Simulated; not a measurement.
# RuN (F-43m): settings compared, part 2 of 2

Earlier steps stand in the parts before.

**4. Single point, r2SCAN+U, collinear spin, ferromagnetic start**

Input file input.yaml:

```yaml
crystal:
  lattice:
    - [0.0, 2.4474395, 2.4474395]
    - [2.4474395, 0.0, 2.4474395]
    - [2.4474395, 2.4474395, 0.0]
  atoms:
    - { symbol: Ru, position: [0.0, 0.0, 0.0], spin: 1.0 }
    - { symbol: "N", position: [0.25, 0.25, 0.25] }
hamiltonian:
  xc: r2scan
  pseudopotentials: { kind: paw }
  hubbard: { sites: [{ species: Ru, l: d, u_eff: 2.0 }] }
magnetization:
  spin_polarized: true
kpoints:
  mp_grid: { grid: [7, 7, 7] }
scf:
  occupations: { method: gaussian, width: 0.05 }
output:
  forces: true
  stress: true
  eigenvalues: true
```

Potentials or basis: built-in PAW.

The run is started by

```
$ dft run input.yaml --threads 2 --pin off --max-ram 5632MiB --backend cpu --events-out ev --progress --plain --runs-dir out
```

The program printed:

```text
Warning: RAYON_NUM_THREADS=2 ignored (pool sized by the plan → 2); use --threads N
Ru: projections on atomic orbitals take those of the free atom [Ar 3d10] 4s2 4p6 4d7 5s1, of charge +0.00 (hamiltonian.pseudopotentials.projection_atoms); the dataset's partial waves leave at most 8.1e-6 of an orbital's norm unspanned inside its sphere
N: projections on atomic orbitals take those of the free atom [He] 2s2 2p3, of charge +0.00 (hamiltonian.pseudopotentials.projection_atoms); the dataset's partial waves leave at most 9.3e-9 of an orbital's norm unspanned inside its sphere
Engine: dft, x86_64-unknown-linux-gnu
Pseudopotentials: kind: paw
Pseudopotential: Ru, paw, valence charge 16, recommended cutoff 500 eV (meta_gga), Ru.paw
Pseudopotential: N, paw, valence charge 5, recommended cutoff 500 eV (meta_gga), N.paw
Functional definition: r2SCAN
  parameter k0 = 0.174
  parameter k1 = 0.065
  parameter a1 = 4.9479
  exchange = r2scan_x(k0 = k0, k1 = k1, a1 = a1)
  correlation = r2scan_c
Crystal: 2 atoms, lattice volume = 29.320 Å³
Basis set: ecut = 500 eV, 725 PW (Γ), exchange–correlation on 108×108×108 points (64 copies of the dense FFT grid, shifted against one another)
Bands: 15, of which v1, the nominal top of the filled ones, is band 11 counted from 1 (10 counted from 0)
Symmetry: 24 space group operations
Space group: F-43m (ITA 216), of the structure as read, at distance tolerance 3.1e-5 Å
Magnetic group: BNS 216.74 (UNI 1576), of the structure as read, at distance tolerance 3.1e-5 Å
k-points: 20 of 343 (time reversal used)
Non-local potential: Ru, projectors of the file, l = 0: 3, l = 1: 2, l = 2: 2, l = 3: 1
Non-local potential: N, projectors of the file, l = 0: 2, l = 1: 2, l = 2: 1
PAW form: soft (Blöchl's): semilocal exchange-correlation on the pseudo side does not see the compensation charge
PAW frozen core: Ru, regenerated for the run's functional (the file was generated under x = pbe(κ = 0.804, μ = 0.2195149727645171), c = pbe(β = 0.06672455060314922))
PAW frozen core: N, regenerated for the run's functional (the file was generated under x = pbe(κ = 0.804, μ = 0.2195149727645171), c = pbe(β = 0.06672455060314922))
PAW one-centre angular grid: Ru, 590 points (default); XC on 160 Gauss nodes
PAW one-centre angular grid: N, 302 points (default); XC on 160 Gauss nodes
Initial density: superposition of atomic densities (chi_scale 0.1, normalization cell, long waves kept (reshape's long-wave potential 0.00 eV rms))
Starting moments: Σ|m| = 1 μB on 1 of 2 sites
Initial wavefunctions: pseudopotential atomic-orbital guess
Functional: x = r2scan, c = r2scan; τ floored in thin density (d = 2e-4 eV/Å³)
SCF iter   1: F=—  HF=-6272.224605 eV  |F-HF|=—  |Δ(HF+E_count)|=         —  Δρ=5.56e-2 (↑5.56e-2 ↓4.20e-2)  dr2=2.53e0  dr2_τ=7.23e-2  dr2_m=7.72e-2  M=0.721 μB ∫|m|=0.771 μB  β_m=0.30  ethr=3.10e-3  ⟨swp⟩=5.8  Hψ=3027  notcnv=0
preconditioner: auto → Kerker (q_TF=auto, 2.581 Å⁻¹)  [metal: Δε(μ)=0.028 eV  Ē_g=10.111 eV  σ=0.050 eV  W_gap=0.31  n_scr=14 (ndim 8)  ℏωp=24.7 eV  f_vac=0.000  D(μ)=3.29/eV (n_scr^D=58)]
spin=Collinear: Kerker preconditioning applied to the charge; magnetization (m = ρ↑ − ρ↓) channel mixes plain (no charge-response kernel on spin).
SCF iter   2: F=—  HF=-6272.097159 eV  |F-HF|=—  |Δ(HF+E_count)|=   1.27e-1  Δρ=3.65e-2 (↑3.65e-2 ↓3.23e-2)  dr2=5.02e-1  dr2_τ=1.81e-2  dr2_m=8.78e-2  M=0.524 μB ∫|m|=0.631 μB  β_m=0.30  ethr=3.10e-3  ⟨swp⟩=2.0  Hψ=1079  notcnv=0  defer=19  κ⁻¹=1.0e0(r=1)
SCF iter   3: F=—  HF=-6272.187045 eV  |F-HF|=—  |Δ(HF+E_count)|=   8.99e-2  Δρ=2.92e-2 (↑2.61e-2 ↓2.92e-2)  dr2=1.33e-1  dr2_τ=9.36e-3  dr2_m=9.88e-2  M=0.334 μB ∫|m|=0.508 μB  β_m=0.30  ethr=2.39e-3  ⟨swp⟩=2.0  Hψ=747  notcnv=0  defer=19  κ⁻¹=8.7e-3(r=2)
SCF iter   4: F=—  HF=-6272.290970 eV  |F-HF|=—  |Δ(HF+E_count)|=   1.04e-1  Δρ=1.67e-2 (↑1.65e-2 ↓1.67e-2)  dr2=1.96e-2  dr2_τ=2.03e-3  dr2_m=7.07e-2  M=0.264 μB ∫|m|=0.451 μB  β_m=0.30  ethr=6.34e-4  ⟨swp⟩=2.0  Hψ=1075  notcnv=0  defer=21  κ⁻¹=1.9e-4(r=3)
SCF iter   5: F=—  HF=-6272.347940 eV  |F-HF|=—  |Δ(HF+E_count)|=   5.70e-2  Δρ=1.75e-2 (↑1.41e-2 ↓1.75e-2)  dr2=2.06e-2  dr2_τ=2.40e-3  dr2_m=6.32e-2  M=0.141 μB ∫|m|=0.378 μB  β_m=0.30  ethr=9.35e-5  ⟨swp⟩=2.0  Hψ=1010  notcnv=0  defer=21  κ⁻¹=6.1e-5(r=4)
SCF iter   6: F=—  HF=-6272.383124 eV  |F-HF|=—  |Δ(HF+E_count)|=   3.52e-2  Δρ=1.32e-2 (↑1.32e-2 ↓1.19e-2)  dr2=4.17e-3  dr2_τ=1.05e-3  dr2_m=4.13e-2  M=0.106 μB ∫|m|=0.342 μB  β_m=0.30  ethr=9.35e-5  ⟨swp⟩=2.4  Hψ=1052  notcnv=0  defer=21  κ⁻¹=3.9e-5(r=5)
SCF iter   7: F=—  HF=-6272.405972 eV  |F-HF|=—  |Δ(HF+E_count)|=   2.28e-2  Δρ=9.52e-3 (↑9.52e-3 ↓9.29e-3)  dr2=2.78e-4  dr2_τ=3.34e-4  dr2_m=2.37e-2  M=0.096 μB ∫|m|=0.322 μB  β_m=0.30  ethr=1.99e-5  ⟨swp⟩=1.7  Hψ=826  notcnv=0  defer=21  κ⁻¹=9.2e-6(r=6)
[... 66 lines left out ...]
SCF iter  31: F=-6272.441084 eV  HF=-6272.441084 eV  |F-HF|=6.40e-10  |Δ(HF+E_count)|=   5.55e-9  Δρ=1.49e-6 (↑1.49e-6 ↓1.48e-6)  dr2=3.55e-11  dr2_τ=6.11e-11  dr2_m=5.75e-10  M=0.039 μB ∫|m|=0.061 μB  β_m=1.20  ethr=1.00e-12  ⟨swp⟩=1.0  Hψ=2159  notcnv=0  κ⁻¹=8.0e-6(r=8)
iter 32 did not close the SCF: its close was put off for a magnetic moment that had not settled (scf_convergence_deferred on its scf_iter line)
SCF iter  32: F=-6272.441084 eV  HF=-6272.441084 eV  |F-HF|=1.29e-10  |Δ(HF+E_count)|=   1.72e-9  Δρ=8.20e-7 (↑7.84e-7 ↓8.20e-7)  dr2=2.90e-12  dr2_τ=1.86e-11  dr2_m=1.71e-10  M=0.039 μB ∫|m|=0.062 μB  β_m=1.20  ethr=1.00e-12  ⟨swp⟩=1.0  Hψ=2153  notcnv=0  κ⁻¹=2.1e-6(r=8)
iter 33 did not close the SCF: its close was put off for a magnetic moment that had not settled (scf_convergence_deferred on its scf_iter line)
SCF iter  33: F=-6272.441084 eV  HF=-6272.441084 eV  |F-HF|=2.00e-11  |Δ(HF+E_count)|=  3.66e-10  Δρ=3.13e-7 (↑2.84e-7 ↓3.13e-7)  dr2=8.35e-13  dr2_τ=2.49e-12  dr2_m=2.33e-11  M=0.039 μB ∫|m|=0.062 μB  β_m=1.20  ethr=1.00e-12  ⟨swp⟩=1.0  Hψ=1753  notcnv=0  κ⁻¹=9.9e-7(r=8)
SCF iter  34: F=-6272.441084 eV  HF=-6272.441084 eV  |F-HF|=5.46e-12  |Δ(HF+E_count)|=  5.28e-11  Δρ=2.89e-8 (↑2.68e-8 ↓2.89e-8)  dr2=5.42e-14  dr2_τ=2.11e-14  dr2_m=1.77e-13  M=0.039 μB ∫|m|=0.062 μB  ethr=1.00e-12  ⟨swp⟩=1.0  Hψ=1759  notcnv=0
SCF 2 converged in 34 iterations: F = -6272.441084 eV  dr2 = 5.42e-14
this state was not tested for a lower state beside it, because the mixer in use, unlike msr1, does not test its closes by its own steps (another_mixer; see scf.mixing.algorithm and scf.lower_state_search)
SCF converged after 24 iterations
Magnetization: 0.0392 μB (10.5196 up, 10.4804 down)
Absolute magnetization: 0.0616 μB (∫|ρ↑−ρ↓|, with the PAW one-centre terms)
Spin contamination: 0.0006 ħ² per cell (⟨S²⟩ above its minimum at these occupations)
Per-site moments (μB) at R_I (Å): [(0.03572580642125691, 0.8743122222555126), (-0.009297628837398824, 0.8743122222555126)]
Free energy (F): -6272.441084 eV
Harris-Foulkes:  -6272.441084 eV  (|F-HF|=1.04e-10)
Internal energy: -6272.439665 eV  (E = F + TS)
E sigma→0 (E₀):  -6272.440374 eV
Entropy (-TS):   -0.001419 eV (-0.709 meV/atom)
Fermi energy:    11.851185 eV
--- Per-component energies (eV) ---
  E_band       = -235.204410
  E_kinetic    = 632.327039
  E_local      = -2046.981599  (includes V_loc(G=0)·N_el)
  E_nonlocal   = 390.250426
  E_hartree    = 679.886855
  E_xc         = -238.210254
  E_vxc        = -342.590908  (∫ρ·V_xc dr)
  E_hubbard    = 1.777732  (on-site DFT+U / exact-exchange correction)
  E_vhub       = -3.323864  (the Hubbard potential's part of the band-sum identity)
  E_paw        = -3607.405978  (= ΣΔE_a)
  E_vpaw       = -247.585216  (= ΣTr[D̂ρ^β])
  E_aug_tail   = 0.000087  (compensation charges beyond the density's cutoff)
  E_vtau       = 22.925881  (kinetic-family band-sum trace: ∫τ·v_τ [+ j·A + Jᵃ·Aᵃ] dr)
  E_ewald      = -2083.743453
  E_core_change = -0.340520  (= ΣΔE_core)
  E_smearing   = -0.001419  (= −TS)
  E_closure    = 0.000000  (closes the sum)
  Σ components = -6272.441084   (vs F -6272.441084, Δ=0.00e0)
--- Forces (eV/Å), atoms counted from 1 ---
  atom   1  Ru     0.00000000    -0.00000000     0.00000000
  atom   2  N      0.00000000     0.00000000    -0.00000000
  max |Σ_I F_I| component: 2.50e-16 eV/Å
--- Stress (GPa, compression-positive) ---
      -37.608541      -0.000000       0.000000
       -0.000000     -37.608541      -0.000000
        0.000000      -0.000000     -37.608541
  P = ⅓ Tr σ = -37.6085 GPa (-376.085 kbar)
--- Band table (eV; the first three rows and the last of 40) ---
  k-point 0 ↑: bands = ["-63.0755", "-32.2490", "-32.2490", "-32.2490", "-4.2737", "6.2803", "6.2803", "6.2803", "9.7154", "9.7154", "13.2687", "15.5189", "15.5189", "15.5189", "25.9595"]
  k-point 1 ↑: bands = ["-63.0743", "-32.2661", "-32.2516", "-32.2516", "-4.1494", "6.1628", "6.3862", "6.3862", "9.6896", "9.6896", "13.8500", "15.1276", "15.3727", "15.3727", "24.0026"]
  k-point 2 ↑: bands = ["-63.0717", "-32.3043", "-32.2574", "-32.2574", "-3.8794", "6.1810", "6.5711", "6.5711", "9.8115", "9.8115", "13.0300", "14.8609", "14.8609", "16.2883", "21.5593"]
  k-point 19 ↓: bands = ["-63.0184", "-32.2682", "-32.2490", "-32.2266", "-3.4823", "6.0001", "7.1691", "7.9538", "9.7758", "10.2930", "11.2177", "12.5745", "13.6037", "20.8443", "22.1011"]
Occupation matrices written to <dir>
```

occupation_matrices:

```text
# The occupation matrices of the corrected shells as a run of the program 0.0.0 ended. An entry of
# hamiltonian.hubbard.sites starts from them by `starting_ns: <path of this file>`, where that key's refused
# combinations let it.
# Free energy -6272.441084 eV.
# projection_atom_Ru: [Ar 3d10] 4s2 4p6 4d7 5s1
[... 23 lines left out ...]
  site0_d_down:
    matrix:
      - [0.9244067335940457, 8.197480304038665e-19, -4.087320745159205e-19, -2.3644364283403416e-17, 8.980147900249206e-19]
      - [9.281682476524169e-19, 0.5222947925016521, 2.203341074482037e-19, -5.83215695365793e-19, -1.4733331621194411e-18]
      - [-3.0031185726737004e-19, 2.203341074482037e-19, 0.5222947925016521, 7.558413827594049e-19, 2.6189594908873098e-20]
      - [-3.405270513926426e-17, -3.663752608686921e-19, 6.474211655108545e-19, 0.9244067335940452, -6.908364643618399e-20]
      - [6.811743555278197e-19, -1.4733331621194411e-18, 2.6189594908873098e-20, 9.354667943664167e-20, 0.5222947925016521]
```

Wall time 20 s (2 threads of Intel Xeon Platinum 8375C at 2.90GHz (Ice Lake), shared host); peak memory 0.45 GiB.

What came out:

```
Free energy            : -6272.4411 eV
Pressure               : -37.6 GPa
Band gap on the k mesh : none (metal or under the smearing width)
Net moment             : 0.04 μB per cell
Absolute moment        : 0.06 μB per cell
Site moments           : Ru +0.04; N -0.01 μB
```

Levels at points of the mesh, in eV from the Fermi level:
Spin up:
| k point | band 7 | band 8 | band 9 | band 10 | band 11 | band 12 | band 13 | band 14 |
| --- | --- | --- | --- | --- | --- | --- | --- | --- |
| (0.00, 0.00, 0.00) | -5.57 | -5.57 | -2.14 | -2.14 | 1.42 | 3.67 | 3.67 | 3.67 |
Spin down:
```csv
k point,band 7,band 8,band 9,band 10,band 11,band 12,band 13,band 14
"(0.00, 0.00, 0.00)",-5.53,-5.53,-2.13,-2.13,1.44,3.72,3.72,3.72
```

Eigenvalues of the final occupation matrices:
```
  site  spin  trace               eigenvalues
site 1     1   3.46  0.54 0.54 0.54 0.92 0.92
site 1     2   3.42  0.52 0.52 0.52 0.92 0.92
```

Caveat: the magnetic or orbital state may not be the lowest; the pressure on the cell as given is tens of GPa; the PAW data sets come from PBE, with cores solved anew for the run's functional, which leaves a small shift of forces and pressure; the starting moments weren't kept.

**5. Single point, LDA+U, collinear spin, ferromagnetic start**

Edit input.yaml of step 4 so:

```diff
@@ -9,5 +9,5 @@
 hamiltonian:
-  xc: r2scan
+  xc: lda
   pseudopotentials: { kind: paw }
-  hubbard: { sites: [{ species: Ru, l: d, u_eff: 2.0 }] }
+  hubbard: { sites: [{ species: Ru, l: d, u_eff: 7.0 }] }
 magnetization:
```

Potentials or basis: built-in PAW.

The run is started by

```
$ dft run input.yaml --threads 2 --pin off --max-ram 5632MiB --backend cpu --events-out ev --progress --plain --runs-dir out
```

The program printed:

```text
Warning: RAYON_NUM_THREADS=2 ignored (pool sized by the plan → 2); use --threads N
Ru: projections on atomic orbitals take those of the free atom [Ar 3d10] 4s2 4p6 4d7 5s1, of charge +0.00 (hamiltonian.pseudopotentials.projection_atoms); the dataset's partial waves leave at most 8.1e-6 of an orbital's norm unspanned inside its sphere
N: projections on atomic orbitals take those of the free atom [He] 2s2 2p3, of charge +0.00 (hamiltonian.pseudopotentials.projection_atoms); the dataset's partial waves leave at most 9.3e-9 of an orbital's norm unspanned inside its sphere
[... 7 set-up lines as earlier in the session ...]
Crystal: 2 atoms, lattice volume = 29.320 Å³
Basis set: ecut = 420 eV, 537 PW (Γ)
Bands: 15, of which v1, the nominal top of the filled ones, is band 11 counted from 1 (10 counted from 0)
[... 2 set-up lines as earlier in the session ...]
Magnetic group: BNS 216.74 (UNI 1576), of the structure as read, at distance tolerance 3.1e-5 Å
[... 81 lines left out ...]
  E_closure    = -0.000000  (closes the sum)
  Σ components = -6124.658676   (vs F -6124.658676, Δ=0.00e0)
--- Forces (eV/Å), atoms counted from 1 ---
  atom   1  Ru     0.00000000     0.00000000    -0.00000000
  atom   2  N     -0.00000000     0.00000000    -0.00000000
  max |Σ_I F_I| component: 1.73e-16 eV/Å
--- Stress (GPa, compression-positive) ---
      -20.925052       0.000000       0.000000
        0.000000     -20.925052      -0.000000
        0.000000      -0.000000     -20.925052
  P = ⅓ Tr σ = -20.9251 GPa (-209.251 kbar)
--- Band table (eV; the first three rows and the last of 40) ---
  k-point 0 ↑: bands = ["-60.9862", "-31.0463", "-31.0463", "-31.0463", "-2.8234", "5.1612", "5.1612", "5.1612", "7.5483", "7.5483", "12.7284", "14.5808", "14.5808", "14.5808", "24.8819"]
  k-point 1 ↑: bands = ["-60.9853", "-31.0627", "-31.0488", "-31.0488", "-2.7098", "5.1283", "5.2880", "5.2880", "7.5094", "7.5094", "13.0509", "14.3414", "14.4173", "14.4173", "22.9668"]
  k-point 2 ↑: bands = ["-60.9842", "-31.0991", "-31.0544", "-31.0544", "-2.4934", "5.4138", "5.4807", "5.4807", "7.6327", "7.6327", "11.7472", "13.8765", "13.8765", "15.6696", "20.6372"]
  k-point 19 ↓: bands = ["-59.9671", "-30.0614", "-30.0440", "-30.0223", "-2.4208", "4.9527", "6.5778", "7.9814", "9.4392", "10.2992", "12.2627", "14.8000", "15.0213", "20.6072", "21.4149"]
Occupation matrices written to <dir>
```

occupation_matrices:

```text
# The occupation matrices of the corrected shells as a run of the program 0.0.0 ended. An entry of
# hamiltonian.hubbard.sites starts from them by `starting_ns: <path of this file>`, where that key's refused
# combinations let it.
# Free energy -6124.658676 eV.
[... 24 lines left out ...]
  site0_d_down:
    matrix:
      - [0.9822884260019634, 8.871704310852648e-19, 1.0041631660367801e-18, -2.3182882497742585e-17, -9.048487340500551e-19]
      - [3.4506934484251245e-19, 0.20663399921528391, -1.1556613463843127e-18, -1.1579861644158047e-18, -8.111501867884726e-18]
      - [1.1125833832853306e-18, -1.1556613463843127e-18, 0.20663399921528394, -2.4758730243340857e-18, 4.43756949076939e-19]
      - [-2.3399722932239686e-17, -5.887800238609148e-19, -2.259032589836985e-18, 0.9822884260019633, 3.295364847655018e-19]
      - [-5.795880823044038e-19, -8.111501867884726e-18, 4.43756949076939e-19, 4.379567020140522e-19, 0.20663399921528394]
```

Wall time 6 s (2 threads of Intel Xeon Platinum 8375C at 2.90GHz (Ice Lake), shared host); peak memory 0.45 GiB.

What came out:

- Free energy: -6124.6587 eV
- Pressure: -20.9 GPa
- Band gap on the k mesh: none (metal or under the smearing width)
- Net moment: 1.00 μB per cell
- Absolute moment: 2.29 μB per cell
- Site moments: Ru +1.14; N -0.60 μB

Levels at points of the mesh, in eV from the Fermi level:
Spin up:
| k point | band 9 | band 10 | band 11 | band 12 | band 13 | band 14 |
| --- | --- | --- | --- | --- | --- | --- |
| (0.00, 0.00, 0.00) | -3.89 | -3.89 | 1.29 | 3.14 | 3.14 | 3.14 |
Spin down:
```tsv
k point	band 7	band 8	band 9	band 10	band 11	band 12	band 13	band 14
(0.00, 0.00, 0.00)	-4.10	-4.10	-3.58	-3.58	1.53	5.29	5.29	5.29
```

Eigenvalues of the final occupation matrices:
```csv
site,spin,trace,eigenvalues
site 1,1,4.24,0.79 0.79 0.79 0.94 0.94
site 1,2,2.58,0.21 0.21 0.21 0.98 0.98
```

Caveat: the magnetic or orbital state may not be the lowest; the pressure holds a Pulay correction of +0.4 GPa for the finite cutoff; the PAW data sets come from PBE, with cores solved anew for the run's functional, which leaves a small shift of forces and pressure. The state reached can hang on the start; a lower one may exist.

**6. Overview**

```tsv
level	spin	U	cutoff (eV)	gap on the mesh (eV)	pressure (GPa)	moment (μB)
LDA+U	non-collinear, random start	Ru d U = 5 eV	420	none	-42.7	0.00
r2SCAN+U	collinear, random start	Ru d U = 2 eV	500	none	-37.6	0.04
r2SCAN+U	collinear, ferromagnetic start	Ru d U = 2 eV	500	none	-37.6	0.04
LDA+U	collinear, ferromagnetic start	Ru d U = 7 eV	420	none	-20.9	1.00
```

Alike in all rows: task single point; potentials or basis built-in PAW; cell as given; k mesh 7 × 7 × 7; smearing gaussian 0.05 eV.

Every run on the cell as given and a fine mesh finds a metal. The pressure there spans -42.7 GPa (LDA+U) to -20.9 GPa (LDA+U); a positive pressure means that this level wants a larger cell, a negative one a smaller.

Caveats: the magnetic or orbital state may not be the lowest; the PAW data sets come from PBE, with cores solved anew for the run's functional, which leaves a small shift of forces and pressure; the pressure on the cell as given is tens of GPa (some runs); the starting moments weren't kept (some runs).

Total energies depend on the potentials used, so only differences within one code and one set of settings carry meaning.
